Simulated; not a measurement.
# GdB6 with scf.mixing.algorithm, scf.mixing.beta, scf.mixing.ndim changed

All numbers are calculated (PBEsol, collinear spin, no spin-orbit coupling; PAW set soft_2, 420 eV, k-mesh 8×8×8), not measured. These are the settings of the reference run.

Cell:

```
Gd B
1.0
     4.08742    0.00000    0.00000
     0.00000    4.08742    0.00000
     0.00000    0.00000    4.08742
Gd B
1 6
Direct
  0.00000 0.00000 0.00000
  0.19900 0.50000 0.50000
  0.80100 0.50000 0.50000
  0.50000 0.50000 0.19900
  0.50000 0.50000 0.80100
  0.50000 0.19900 0.50000
  0.50000 0.80100 0.50000
```

The reference run of this cell is solved again as a single point with these keys changed:

| key | reference run | changed run |
| --- | --- | --- |
| scf.mixing.algorithm | not typed | anderson |
| scf.mixing.beta | not typed | 0.2 |
| scf.mixing.ndim | not typed | 4 |

**Question.** How far do the results move?

**Answer.** 

```
                                    quantity  reference run  changed run
energy, changed less reference (meV an atom)              0          0.0
                              pressure (GPa)            0.0          0.0
                        largest force (eV/Å)           0.00         0.00
                        gap on the mesh (eV)           0.00         0.00
                     moment of the cell (μB)           6.78         6.78
```

It took 28 iterations.

Caveats: the reference run: Gd without a U keeps its half-filled shell, but its 4f levels lie too near the Fermi level; the reference run: open f or d shells may hold a state above the lowest; a single point, atoms not relaxed again.

Cost: of two timed runs behind this (inputs of 7 atoms), the shorter took 3.1 s of wall time and the longer 6 s, on 8 threads of Arm Neoverse V2. Among them: PBEsol cell relaxation, 6 s. Launch command: `dft run input.yaml --threads 8 --pin off --max-ram 14336MiB --backend cpu --events-out ev --progress --plain --runs-dir out`. The hosts were shared, so the times are rough. The program was a development build.
